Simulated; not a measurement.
The elements of this relaxed trial crystal are hidden behind letters.

```
lattice vectors (Å)
  -1.3932    1.3932    5.9002
   1.3932   -1.3932    5.9002
   1.3932    1.3932   -5.9002
fractional positions
X 0.0000 0.0000 0.0000
Z 0.3371 0.3371 0.0000
Z 0.6629 0.6629 0.0000
```

The calculation used DFT PBE, scalar-relativistic, plane waves, PAW. Plane waves to 420 eV, an 18×18×18 mesh through Γ for the 3-atom cell and 0.10 eV Gaussian smearing; no spin polarisation.

```
Space group                                 : I4/mmm (No. 139)
Conventional cell                           : a = 2.786 Å, c = 11.800 Å
Volume per atom                             : 15.27 Å³
Density                                     : 21.11 g/cm³
Formation energy                            : +0.08 eV/atom
Gap on the 18×18×18 mesh of the 3-atom cell : 0 eV (a metal)
```

Energies are uncorrected and count from the elements' standard states at the same level.

**Question.** X is a d-block element of period 6 and Z is a d-block element of period 6. Which elements are they?

**Answer.** X = Ir, Z = Pt, so the formula is IrPt2. Density times volume gives a mean mass of 21.11 × 15.27/1.6605 = 194.1 u per atom, and this set has 194.1 u. Around Ir lie 8 Pt at 2.75 Å and 4 Ir at 2.79 Å; Pt has 4 Ir at 2.75 Å and 8 Pt at 2.79–2.85 Å. Other sets within the hints have nearly the same mass, so mass alone doesn't settle it; this one was computed.

Spin–orbit coupling, which can matter for Ir and Pt, is left out. Symmetry constrained the relaxation, so the result can be a saddle point. Another cell of the same search, in P4/nmm, lies 67 meV/atom lower, so this cell isn't the stable form at this level.

Wall times, where recorded: PBE single point (3 atoms), 12 s; PBE cell relaxation (3 runs, 3 to 6 atoms), 21 s to 2 min each. They ran on one thread of Intel Xeon Platinum 8488C (Sapphire Rapids). Launch command: `dft run input.yaml --threads 1 --pin off --max-ram 2560MiB --backend cpu --events-out ev --progress --plain --runs-dir out`. The times give a sense of scale, and aren't a controlled comparison. The hosts were shared, and the program was a development build.
